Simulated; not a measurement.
**NiPtF6: from the start to rest**

The start is NiPtF6, a strained cell with displaced atoms. Where does it settle when we relax the atoms in a fixed cell, and what is it like there?

Computed, not measured: unnamed code, DFT, PBE, with U_eff = 4.78 eV on Ni d, collinear spin, plane waves, PAW.

**1. The system as given**

Cell: a = 4.845 Å, b = 4.868 Å, c = 5.364 Å, α = 60.74°, β = 117.25°, γ = 123.92°. First neighbours, in Å: Ni1: 6 F at 1.78 to 2.03; F2: 1 Ni at 1.81, 1 Pt at 1.97; F3: 1 Pt at 1.88, 1 Ni at 1.92; F4: 1 Pt at 1.94, 1 Ni at 2.03; F5: 1 Pt at 1.59, 1 Ni at 1.98; F6: 1 Pt at 1.83, 1 Ni at 2.03; F7: 1 Ni at 1.78, 1 Pt at 1.96; Pt8: 6 F at 1.59 to 1.97.

Its coordinates follow in the input file.

It starts from an earlier solution of the starting cell (checkpoint.read).

**2. Relaxing**

The input, input.yaml:

```yaml
crystal:
  lattice:
    - [4.842274, -0.17296, 0.03624]
    - [-2.570925, 4.132938, 0.053905]
    - [-2.437546, 1.512225, 4.532566]
  atoms:
    - { symbol: Ni, position: [0.501943, 0.491894, 0.489821] }
    - { symbol: F, position: [0.221489, 0.120225, 0.722226] }
    - { symbol: F, position: [0.870459, 0.357459, 0.747652] }
    - { symbol: F, position: [0.596492, 0.751402, 0.743252] }
    - { symbol: F, position: [0.809031, 0.903522, 0.239539] }
    - { symbol: F, position: [0.099202, 0.617818, 0.253482] }
    - { symbol: F, position: [0.397877, 0.233742, 0.284817] }
    - { symbol: Pt, position: [0.994963, 0.989915, 0.013245] }
kpoints:
  mp_grid: { grid: [5, 5, 4], shift: [0.0, 0.5, 0.0] }
magnetization:
  spin_polarized: true
scf:
  occupations: { method: cold, width: 0.0911 }
  lower_state_search: "off"
hamiltonian:
  pseudopotentials: { kind: paw }
  xc: pbe
  hubbard:
    projectors: all-electron-ortho-atomic
    sites: [{ species: Ni, l: d, u_eff: 4.78 }]
basis:
  ecutwfc: 420
  fft_grid_basis: typed
relax:
  max_steps: 80
  f_tol: 0.03
output:
  forces: true
  stress: true
  eigenvalues: true
  bader: false
  populations: true
  elf: true
  write_potential: true
  volumetric_format: npy
  dos:
    e_range: [-12, 8]
    de: 0.05
    projected: { site_lists: { F: [F], Ni: [Ni], Pt: [Pt] } }
checkpoint:
  read: saved_state
```

Launch:

```
$ dft run input.yaml --threads 2 --pin off --max-ram 4096MiB --backend cpu --events-out ev --progress --plain --runs-dir out
```

The program printed, cut to the lines that bear on the results:

```text
Warning: output.stress: scf.convergence.dr2_threshold = 1e-7 eV (the SCF's general default) is looser than the 8e-10 eV advised for a printed stress (1e-10 eV for each atom of the cell: 8). What an SCF threshold leaves in a stress goes as its square root, and in the free energy as the [...]
Warning: checkpoint.read: basis.xc_grid differs: saved 1, current 2 (points along each axis for each point of the dense box; where the key is left out runs that use forces, runs that use the stress, dielectric runs by a finite field, finite-displacement phonons, runs of [...]
Warning: RAYON_NUM_THREADS=2 ignored (pool sized by the plan → 2); use --threads N
Ni: projections on atomic orbitals take those of the free atom [Ne] 3s2 3p6 3d8 4s2, of charge +0.00 (hamiltonian.pseudopotentials.projection_atoms); the dataset's partial waves leave at most 1.6e-6 of an orbital's norm unspanned inside its sphere
F: projections on atomic orbitals take those of the free atom [He] 2s2 2p5, of charge +0.00 (hamiltonian.pseudopotentials.projection_atoms); the dataset's partial waves leave at most 1.6e-8 of an orbital's norm unspanned inside its sphere
Pt: projections on atomic orbitals take those of the free atom [Kr 4d10 4f14] 5s2 5p6 5d9 6s1, of charge +0.00 (hamiltonian.pseudopotentials.projection_atoms); the dataset's partial waves leave at most 9.1e-5 of an orbital's norm unspanned inside its sphere
band count auto-derived: 49 (N_el = 78.0; filled up to band 39; 47 by the electrons, moments and atoms)
[...]
Pseudopotentials: kind: paw
Pseudopotential: Ni, paw, valence charge 18, recommended cutoff 420 eV (normal), Ni.paw
Pseudopotential: F, paw, valence charge 7, recommended cutoff 420 eV (normal), F.paw
Pseudopotential: Pt, paw, valence charge 18, recommended cutoff 420 eV (normal), Pt.paw
Functional definition: PBE
[...]
Crystal: 8 atoms, lattice volume = 88.546 Å³
Basis set: ecut = 420 eV, 1725 PW (Γ), exchange–correlation on 72×72×72 points (8 copies of the dense FFT grid, shifted against one another)
Bands: 49, of which v1, the nominal top of the filled ones, is band 39 counted from 1 (38 counted from 0)
Symmetry: 1 space group operations
Space group: P1 (ITA 1), of the structure as read, at distance tolerance 4.5e-5 Å
k-points: 51 of 100 (time reversal used)
[...]
SCF iter   1: F=—  HF=-23201.991383 eV  |F-HF|=—  |Δ(HF+E_count)|=         —  Δρ=3.22e-2 (↑1.66e-2 ↓3.22e-2)  dr2=9.12e-2  dr2_m=1.80e-1  M=2.000 μB ∫|m|=2.085 μB  β_m=0.30  ethr=1.17e-4  ⟨swp⟩=1.7  Hψ=24995  notcnv=0
[...]
spin=Collinear: Resta preconditioning applied to the charge; magnetization (m = ρ↑ − ρ↓) channel mixes plain (no charge-response kernel on spin).
[...]
relax step   1: F+E_penalty+E_count = -23203.55009502 eV  Δ(F+E_penalty+E_count) = +0.000e0 eV  max|allowed force component| = 1.563e1 eV/Å  Δτ_max = 0.0000 Å  (9 SCF iters, accepted)
[...]
relax step   2: F+E_penalty+E_count = -23206.58618316 eV  Δ(F+E_penalty+E_count) = -3.036e0 eV  max|allowed force component| = 3.273e0 eV/Å  Δτ_max = 0.1837 Å  (11 SCF iters, dr2 threshold 1.00e-4 eV, accepted)
[...]
spin=Collinear: Resta preconditioning applied to the charge; magnetization (m = ρ↑ − ρ↓) channel mixes plain (no charge-response kernel on spin).
[...]
SCF iter   3: F=—  HF=-23207.132013 eV  |F-HF|=—  |Δ(HF+E_count)|=   4.09e-2  S|Δr|=    0.00e0  Δρ=4.15e-3 (↑3.60e-3 ↓4.15e-3)  dr2=8.58e-3  dr2_m=2.89e-3  M=2.000 μB ∫|m|=2.054 μB  β_m=0.57  ethr=1.52e-4  ⟨swp⟩=2.1  Hψ=7451  notcnv=0  defer=437
```

**3. The output, continued**

Output, continued:

```text
SCF iter   4: F=—  HF=-23207.137387 eV  |F-HF|=—  |Δ(HF+E_count)|=   5.37e-3  S|Δr|=    0.00e0  Δρ=1.12e-3 (↑5.68e-4 ↓1.12e-3)  dr2=5.79e-4  dr2_m=1.85e-4  M=2.000 μB ∫|m|=2.054 μB  β_m=0.79  ethr=1.10e-5  ⟨swp⟩=2.0  Hψ=6978  notcnv=0  defer=437
SCF iter   5: F=—  HF=-23207.139629 eV  |F-HF|=—  |Δ(HF+E_count)|=   2.24e-3  S|Δr|=    0.00e0  Δρ=9.05e-4 (↑4.55e-4 ↓9.05e-4)  dr2=4.86e-4  dr2_m=1.16e-4  M=2.000 μB ∫|m|=2.053 μB  β_m=0.89  ethr=7.42e-7  ⟨swp⟩=2.0  Hψ=8540  notcnv=0  defer=443
SCF iter   6: F=—  HF=-23207.141316 eV  |F-HF|=—  |Δ(HF+E_count)|=   1.69e-3  S|Δr|=    0.00e0  Δρ=6.97e-4 (↑3.01e-4 ↓6.97e-4)  dr2=2.33e-4  dr2_m=7.14e-5  M=2.000 μB ∫|m|=2.053 μB  β_m=0.95  ethr=6.24e-7  ⟨swp⟩=2.0  Hψ=8652  notcnv=0  defer=446
SCF iter   7: F=—  HF=-23207.143456 eV  |F-HF|=—  |Δ(HF+E_count)|=   2.14e-3  S|Δr|=    0.00e0  Δρ=5.69e-4 (↑4.10e-4 ↓5.69e-4)  dr2=4.07e-4  dr2_m=2.69e-5  M=2.000 μB ∫|m|=2.053 μB  β_m=0.93  ethr=2.99e-7  ⟨swp⟩=2.0  Hψ=8672  notcnv=0  defer=464
SCF iter   8: F=—  HF=-23207.144266 eV  |F-HF|=—  |Δ(HF+E_count)|=   8.10e-4  S|Δr|=    0.00e0  Δρ=3.27e-4 (↑2.44e-4 ↓3.27e-4)  dr2=1.28e-4  dr2_m=8.19e-6  M=2.000 μB ∫|m|=2.054 μB  β_m=0.94  ethr=2.99e-7  ⟨swp⟩=2.0  Hψ=8916  notcnv=0  defer=505
SCF iter   9: F=—  HF=-23207.144344 eV  |F-HF|=—  |Δ(HF+E_count)|=   7.83e-5  S|Δr|=    0.00e0  Δρ=1.53e-4 (↑9.53e-5 ↓1.53e-4)  dr2=2.53e-5  dr2_m=2.78e-6  M=2.000 μB ∫|m|=2.054 μB  β_m=0.97  ethr=1.28e-7  ⟨swp⟩=13.8  Hψ=42948  notcnv=0
SCF iter  10: F=—  HF=-23207.144371 eV  |F-HF|=—  |Δ(HF+E_count)|=   2.65e-5  S|Δr|=    0.00e0  Δρ=1.27e-4 (↑1.02e-4 ↓1.27e-4)  dr2=2.26e-5  dr2_m=1.06e-6  M=2.000 μB ∫|m|=2.054 μB  β_m=0.89  ethr=3.25e-8  ⟨swp⟩=11.9  Hψ=46031  notcnv=0
SCF iter  11: F=-23207.144370 eV  HF=-23207.144371 eV  |F-HF|=1.09e-6  |Δ(HF+E_count)|=   6.82e-7  S|Δr|=    0.00e0  Δρ=5.59e-5 (↑3.27e-5 ↓5.59e-5)  dr2=2.69e-6  dr2_m=4.18e-7  M=2.000 μB ∫|m|=2.054 μB  ethr=2.90e-8  ⟨swp⟩=11.2  Hψ=44138  notcnv=0
SCF 3 converged in 11 iterations: F = -23207.144370 eV  dr2 = 2.69e-6
  Residual-converged pass: ⟨swp⟩=1.0  Hψ=5411  notcnv=0  max |occ|·‖R‖ = 7.0e-9 eV (tolerance 1.0e-8 eV)  dr2=2.69e-6  dr2_m=4.18e-7  dr2_onsite=1.74e-6  max |Δocc| = 3.4e-77
relax step   3: F+E_penalty+E_count = -23207.14437040 eV  Δ(F+E_penalty+E_count) = -5.582e-1 eV  max|allowed force component| = 4.789e-1 eV/Å  Δτ_max = 0.2000 Å  (11 SCF iters, dr2 threshold 1.00e-4 eV, accepted)
SCF iter   1: F=—  HF=-23207.143994 eV  |F-HF|=—  |Δ(HF+E_count)|=         —  Δρ=6.42e-3 (↑6.42e-3 ↓6.36e-3)  dr2=1.32e-2  dr2_m=1.96e-2  M=2.000 μB ∫|m|=2.054 μB  β_m=0.30  ethr=7.94e-5  ⟨swp⟩=2.8  Hψ=10573  notcnv=0  defer=552
preconditioner: auto → Resta (q_TF=auto, 2.671 Å⁻¹)  ε∞=4.6  [insulator: Δε(μ)=2.205 eV  Ē_g=16.440 eV  σ=0.091 eV  W_gap=1.00  n_scr=24 (ndim 8)  ℏωp=31.1 eV  f_vac=0.098  D(μ)=-0.00/eV (n_scr^D=0)  ε∞_Penn≈4.6]
spin=Collinear: Resta preconditioning applied to the charge; magnetization (m = ρ↑ − ρ↓) channel mixes plain (no charge-response kernel on spin).
SCF iter   2: F=—  HF=-23207.151125 eV  |F-HF|=—  |Δ(HF+E_count)|=   7.13e-3  S|Δr|=    0.00e0  Δρ=4.46e-3 (↑4.43e-3 ↓4.46e-3)  dr2=5.73e-3  dr2_m=9.75e-3  M=2.000 μB ∫|m|=2.054 μB  β_m=0.62  ethr=1.69e-5  ⟨swp⟩=1.0  Hψ=5814  notcnv=0  defer=552
SCF iter   3: F=—  HF=-23207.159014 eV  |F-HF|=—  |Δ(HF+E_count)|=   7.89e-3  S|Δr|=    0.00e0  Δρ=6.95e-4 (↑5.68e-4 ↓6.95e-4)  dr2=7.25e-4  dr2_m=5.83e-5  M=2.000 μB ∫|m|=2.055 μB  β_m=0.56  ethr=7.35e-6  ⟨swp⟩=2.1  Hψ=8257  notcnv=0  defer=552
SCF iter   4: F=—  HF=-23207.158921 eV  |F-HF|=—  |Δ(HF+E_count)|=   9.31e-5  S|Δr|=    0.00e0  Δρ=1.85e-4 (↑1.31e-4 ↓1.85e-4)  dr2=2.18e-5  dr2_m=2.33e-6  M=2.000 μB ∫|m|=2.055 μB  β_m=0.74  ethr=9.30e-7  ⟨swp⟩=2.0  Hψ=6850  notcnv=0  defer=552
SCF iter   5: F=—  HF=-23207.158944 eV  |F-HF|=—  |Δ(HF+E_count)|=   2.27e-5  S|Δr|=    0.00e0  Δρ=1.07e-4 (↑7.93e-5 ↓1.07e-4)  dr2=1.37e-5  dr2_m=9.18e-7  M=2.000 μB ∫|m|=2.055 μB  β_m=0.69  ethr=1.84e-8  ⟨swp⟩=16.0  Hψ=48376  notcnv=0
SCF iter   6: F=-23207.158949 eV  HF=-23207.158946 eV  |F-HF|=3.34e-6  |Δ(HF+E_count)|=   2.25e-6  S|Δr|=    0.00e0  Δρ=5.91e-5 (↑1.70e-5 ↓5.91e-5)  dr2=1.03e-6  dr2_m=6.27e-7  M=2.000 μB ∫|m|=2.055 μB  ethr=1.75e-8  ⟨swp⟩=11.0  Hψ=43351  notcnv=0
SCF 4 converged in 6 iterations: F = -23207.158949 eV  dr2 = 1.03e-6
relax step   4: F+E_penalty+E_count = -23207.15894935 eV  Δ(F+E_penalty+E_count) = -1.458e-2 eV  max|allowed force component| = 2.733e-2 eV/Å  Δτ_max = 0.0235 Å  (6 SCF iters, dr2 threshold 1.43e-5 eV, accepted)
iter 1 solved again at ethr=1.31e-9 eV; its pass at ethr=3.10e-3 eV (dr2=1.03e-6 eV) is discarded
SCF iter   1: F=—  HF=-23207.158946 eV  |F-HF|=—  |Δ(HF+E_count)|=         —  Δρ=5.91e-5 (↑1.70e-5 ↓5.91e-5)  dr2=1.03e-6  dr2_m=6.27e-7  M=2.000 μB ∫|m|=2.055 μB  β_m=0.30  ethr=1.31e-9  ⟨swp⟩=1.0  Hψ=12444  notcnv=0
preconditioner: auto → Resta (q_TF=auto, 2.671 Å⁻¹)  ε∞=4.6  [insulator: Δε(μ)=2.207 eV  Ē_g=16.439 eV  σ=0.091 eV  W_gap=1.00  n_scr=24 (ndim 8)  ℏωp=31.1 eV  f_vac=0.098  D(μ)=-0.00/eV (n_scr^D=0)  ε∞_Penn≈4.6]
spin=Collinear: Resta preconditioning applied to the charge; magnetization (m = ρ↑ − ρ↓) channel mixes plain (no charge-response kernel on spin).
SCF iter   2: F=—  HF=-23207.158948 eV  |F-HF|=—  |Δ(HF+E_count)|=   2.14e-6  S|Δr|=    0.00e0  Δρ=5.42e-5 (↑7.97e-6 ↓5.42e-5)  dr2=4.95e-7  dr2_m=5.64e-7  M=2.000 μB ∫|m|=2.055 μB  β_m=0.65  ethr=1.31e-9  ⟨swp⟩=2.1  Hψ=7112  notcnv=0
SCF iter   3: F=—  HF=-23207.158955 eV  |F-HF|=—  |Δ(HF+E_count)|=   7.26e-6  S|Δr|=    0.00e0  Δρ=4.64e-5 (↑1.12e-5 ↓4.64e-5)  dr2=4.92e-7  dr2_m=3.88e-7  M=2.000 μB ∫|m|=2.055 μB  β_m=0.12  ethr=6.35e-10  ⟨swp⟩=2.0  Hψ=8249  notcnv=0
SCF iter   4: F=—  HF=-23207.158959 eV  |F-HF|=—  |Δ(HF+E_count)|=   3.81e-6  S|Δr|=    0.00e0  Δρ=3.92e-5 (↑1.92e-6 ↓3.92e-5)  dr2=1.72e-7  dr2_m=2.99e-7  M=2.000 μB ∫|m|=2.055 μB  β_m=0.37  ethr=6.30e-10  ⟨swp⟩=2.0  Hψ=8153  notcnv=0
SCF iter   5: F=—  HF=-23207.158970 eV  |F-HF|=—  |Δ(HF+E_count)|=   1.07e-5  S|Δr|=    0.00e0  Δρ=1.94e-5 (↑3.13e-6 ↓1.94e-5)  dr2=8.20e-8  dr2_m=7.11e-8  M=2.000 μB ∫|m|=2.055 μB  β_m=0.63  ethr=1.28e-10  ⟨swp⟩=9.8  Hψ=35370  notcnv=0
SCF iter   6: F=-23207.158973 eV  HF=-23207.158973 eV  |F-HF|=1.83e-8  |Δ(HF+E_count)|=   3.15e-6  S|Δr|=    0.00e0  Δρ=7.65e-6 (↑3.05e-6 ↓7.65e-6)  dr2=2.75e-8  dr2_m=1.09e-8  M=2.000 μB ∫|m|=2.055 μB  ethr=1.05e-10  ⟨swp⟩=9.0  Hψ=35806  notcnv=0
SCF 5 converged in 6 iterations: F = -23207.158973 eV  dr2 = 2.75e-8
relax step   5: F+E_penalty+E_count = -23207.15897313 eV  Δ(F+E_penalty+E_count) = -2.378e-5 eV  max|allowed force component| = 2.720e-2 eV/Å  Δτ_max = 0.0000 Å  (6 SCF iters, accepted)
SCF converged after 6 iterations
Stability not checked: this state was not tested for a lower state beside it, because cold or Methfessel-Paxton smearing, or corrected tetrahedra, fill the levels in a way that the test cannot read (fill_not_monotonic; see scf.lower_state_search)
Magnetization: 2.0000 μB (40.0000 up, 38.0000 down)
Absolute magnetization: 2.0544 μB (∫|ρ↑−ρ↓|, with the PAW one-centre terms)
Spin contamination: 0.0049 ħ² per cell (⟨S²⟩ above its minimum at these occupations)
Per-site moments (μB) at R_I (Å): [(1.7056050724374368, 0.8060451946134419), (0.03095307938316402, 0.8017629735392294), (0.02831219626232809, 0.8054790646898484), (0.029320887993302652, 0.8033575095736445), (0.030930339561003696, 0.8017007397782406), (0.028248459016074524, 0.805457584200334), (0.02936998263146297, 0.8033763760918868), (0.021596186142973227, 0.8017007397782406)]
Free energy (F): -23207.158973 eV
Harris-Foulkes:  -23207.158973 eV  (|F-HF|=1.83e-8)
Internal energy: -23207.158973 eV  (E = F + TS)
E sigma→0 (E₀):  -23207.158973 eV
Fermi energy:    7.884847 eV
Step filling:    the computed levels leave a gap of 2.2063 eV = 24.2 smearing widths at the electron count; against every level under it full and every level over it empty, smearing changes F+E_penalty+E_count by -1.38e-68 meV and its σ→0 estimate by -5.06e-65 meV
--- Per-component energies (eV) ---
  E_band       = -1032.521443
  E_kinetic    = 2141.759418
  E_local      = -10197.351764  (includes V_loc(G=0)·N_el)
  E_nonlocal   = 1284.847654
  E_hartree    = 3990.335032
  E_xc         = -817.165824
  E_vxc        = -1015.001138  (∫ρ·V_xc dr)
  E_hubbard    = 0.568199  (on-site DFT+U / exact-exchange correction)
  E_vhub       = -18.446404  (the Hubbard potential's part of the band-sum identity)
  E_paw        = -12287.419198  (= ΣΔE_a)
  E_vpaw       = -1209.011943  (= ΣTr[D̂ρ^β])
  E_aug_tail   = 0.013060  (compensation charges beyond the density's cutoff)
  E_ewald      = -7322.745550
  E_smearing   = 0.000000  (= −TS)
  E_closure    = -0.000000  (closes the sum)
  Σ components = -23207.158973   (vs F -23207.158973, Δ=0.00e0)
--- Forces (eV/Å), atoms counted from 1 ---
  atom   1  Ni    -0.00161762     0.00706322    -0.00321391
  atom   2  F     -0.01077785     0.00264515     0.00857548
  atom   3  F      0.01736342    -0.01241600     0.01150048
  atom   4  F     -0.00878594     0.01980690     0.01831356
  atom   5  F      0.00702138    -0.00511700    -0.00745802
  atom   6  F     -0.01134108     0.01140457    -0.01173953
  atom   7  F      0.00571542    -0.02722108    -0.01355210
  atom   8  Pt     0.00249334     0.00370015    -0.00243698
  max |Σ_I F_I| component: 1.34e-4 eV/Å
--- Stress (GPa, compression-positive) ---
        9.390476       2.762748      -2.341116
        2.762731      10.314241      -0.888459
       -2.341326      -0.888339       9.514005
  P = ⅓ Tr σ = 9.7396 GPa (97.396 kbar)
--- Band table (eV; the first three rows and the last of 102) ---
  k-point 0 ↑: bands = ["-97.1459", "-92.4870", "-57.5559", "-57.5187", "-57.4809", "-46.7445", "-46.6850", "-46.5477", "-16.4966", "-15.8079", "-15.6314", "-15.5653", "-15.3697", "-15.2403", "-0.7785", "-0.6310", "-0.2073", "0.5533", "0.6322", "0.8908", "1.3795", "1.4566", "1.9644", "2.4890", "2.5375", "2.8688", "3.0065", "3.1884", "3.2639", "3.6254", "3.8639", "4.1120", "4.3477", "4.4046", "4.4625", "4.6709", "4.8464", "6.2345", "6.5731", "6.6063", "9.5159", "9.5485", "11.9906", "17.8285", "18.2719", "19.8137", "20.2957", "20.6060", "21.0291"]
  k-point 1 ↑: bands = ["-97.1460", "-92.4870", "-57.5559", "-57.5188", "-57.4809", "-46.7445", "-46.6850", "-46.5477", "-16.4131", "-15.7738", "-15.7014", "-15.5715", "-15.4212", "-15.2483", "-0.7389", "-0.5062", "0.0699", "0.5961", "0.6891", "0.8652", "1.0177", "1.3453", "1.9645", "2.3109", "2.5028", "2.7509", "2.9361", "3.2241", "3.3711", "3.5776", "3.9959", "4.1022", "4.1891", "4.4024", "4.6040", "4.8008", "4.9636", "6.2770", "6.4263", "6.6085", "9.3364", "9.4819", "12.5664", "16.7643", "18.9381", "19.6315", "20.1669", "20.8147", "21.0964"]
  k-point 2 ↑: bands = ["-97.1460", "-92.4870", "-57.5559", "-57.5188", "-57.4809", "-46.7446", "-46.6850", "-46.5477", "-16.1831", "-15.9318", "-15.7198", "-15.5187", "-15.4928", "-15.3137", "-0.4315", "-0.3180", "0.1702", "0.3799", "0.7971", "1.1115", "1.2423", "1.5460", "1.5715", "1.7784", "1.9261", "2.0916", "3.0247", "3.2081", "3.7552", "3.7939", "3.9955", "4.1849", "4.3165", "4.4102", "4.4998", "5.0792", "5.1885", "6.2614", "6.2820", "6.4524", "9.1903", "9.2745", "14.2343", "14.8989", "19.5237", "19.5632", "19.9823", "20.7582", "21.1706"]
  k-point 50 ↓: bands = ["-94.8707", "-92.4698", "-55.3203", "-55.2944", "-55.2801", "-46.7229", "-46.6619", "-46.5296", "-16.1397", "-15.7901", "-15.5998", "-15.5421", "-15.3801", "-15.2345", "-0.3709", "-0.0900", "0.1338", "0.6919", "1.1854", "1.3678", "1.4922", "2.0201", "2.2965", "2.6555", "2.8939", "3.3218", "3.6075", "3.7386", "3.9751", "4.0883", "4.1225", "4.3187", "4.5677", "4.8743", "4.9022", "6.0751", "6.2695", "6.3663", "9.0338", "9.2290", "10.6318", "10.8702", "13.8632", "16.9875", "18.3705", "18.9344", "19.4483", "20.5830", "21.1148"]
Occupation matrices written to <dir>
--- Relaxed structure (5 steps of the walk, 5 accepted, 0 SCFs on fresh bases) ---
  F+E_penalty+E_count = -23207.15897313 eV   max|allowed force component| = 2.720e-2 eV/Å
  atoms:
    - { symbol: Ni, position: [0.49886518675984826, 0.4955287236681468, 0.4992955962461846] }
    - { symbol: F, position: [0.2382552700698112, 0.05132451807869576, 0.7578370127397922] }
    - { symbol: F, position: [0.9251233369197396, 0.4158601764445748, 0.745282331900236] }
    - { symbol: F, position: [0.5766822600143072, 0.7443224163907486, 0.7479563987157809] }
    - { symbol: F, position: [0.7597217360312657, 0.9400248715260653, 0.24085584697978077] }
    - { symbol: F, position: [0.07260544608063332, 0.5755572084349814, 0.25344768794481476] }
    - { symbol: F, position: [0.42130536339558267, 0.24765240645144765, 0.2500916517213799] }
    - { symbol: Pt, position: [0.9988974007288122, 0.9957066790053386, -0.000732526247968792] }
--- Löwdin populations: 8 sites ---
  site symbol       q [e]    m [muB]
     0     Ni     16.6194     1.7442
     1      F      7.4783     0.0403
     2      F      7.4880     0.0355
     3      F      7.4871     0.0370
     4      F      7.4783     0.0402
     5      F      7.4880     0.0354
     6      F      7.4870     0.0371
     7     Pt     16.1761     0.0250
  spilling = 0.003817 (of n_electrons = 78.000000)
```

Run time: 3.3 min. Hardware: 2 threads, shared host; peak memory 0.68 GiB.

Step by step:

```csv
step,energy from step 1 (eV/cell),largest force component (eV/Å)
1,0.0000,15.6301
2,-3.0361,3.2727
3,-3.5943,0.4789
4,-3.6089,0.0273
5,-3.6089,0.0272
```

Step 1 is the start. Step 5 solves the same geometry again.

The atom that moved most is F5, by 0.37 Å.

**4. States by energy**

Counts of states in windows (eV from the Fermi level; tetrahedra), total and projected:

```csv
from,to,total,up,down,F p,Ni d,Pt d
-5.5,-5.0,2.74,1.58,1.17,1.70,0.77,0.23
-5.0,-4.5,3.77,1.87,1.89,2.67,0.86,0.18
-4.5,-4.0,5.25,2.82,2.42,4.00,1.01,0.16
-4.0,-3.5,6.53,3.10,3.43,5.50,0.79,0.17
-3.5,-3.0,3.52,1.68,1.84,2.21,1.16,0.12
-3.0,-2.5,2.83,1.57,1.26,1.77,0.95,0.09
-2.5,-2.0,0.00,0.00,0.00,0.00,0.00,0.00
-2.0,-1.5,3.55,1.53,2.03,1.50,0.12,1.86
-1.5,-1.0,2.45,1.47,0.97,1.18,0.07,1.17
-1.0,-0.5,0.00,0.00,0.00,0.00,0.00,0.00
-0.5,0.0,0.00,0.00,0.00,0.00,0.00,0.00
0.0,0.5,0.00,0.00,0.00,0.00,0.00,0.00
0.5,1.0,0.00,0.00,0.00,0.00,0.00,0.00
1.0,1.5,3.28,1.29,2.00,1.21,0.17,1.71
1.5,2.0,0.72,0.71,0.00,0.30,0.01,0.38
2.0,2.5,0.00,0.00,0.00,0.00,0.00,0.00
2.5,3.0,1.71,0.00,1.71,0.24,1.37,0.06
3.0,3.5,0.29,0.00,0.29,0.06,0.21,0.02
```

On the mesh the valence top lies at -1.17 eV and the conduction bottom at 1.04 eV on this scale.

**5. Populations, charges, moments**

Gathered by element (positive charge: electrons given up): Löwdin charges also hold the electrons that the projection spills.

```csv
element,atoms,Löwdin charge (e),"sphere moment, size (μB)"
Ni,1,+1.38,1.71
F,6,-0.49 to -0.48,0.03
Pt,1,+1.82,0.02
```

Löwdin charges rest on a small set of atomic orbitals that misses 0.4 % of the electrons, so they need not add up to the cell's charge and can differ from Bader's even in sign.

Eigenvalues of the corrected shells' occupation matrices:

```csv
atom,shell,spin,eigenvalues
Ni1,d,up,0.99 0.99 1.00 1.00 1.00
Ni1,d,down,0.11 0.12 0.99 0.99 1.00
```

The main site moments: Ni1 up.

[end of part 1 of 2]
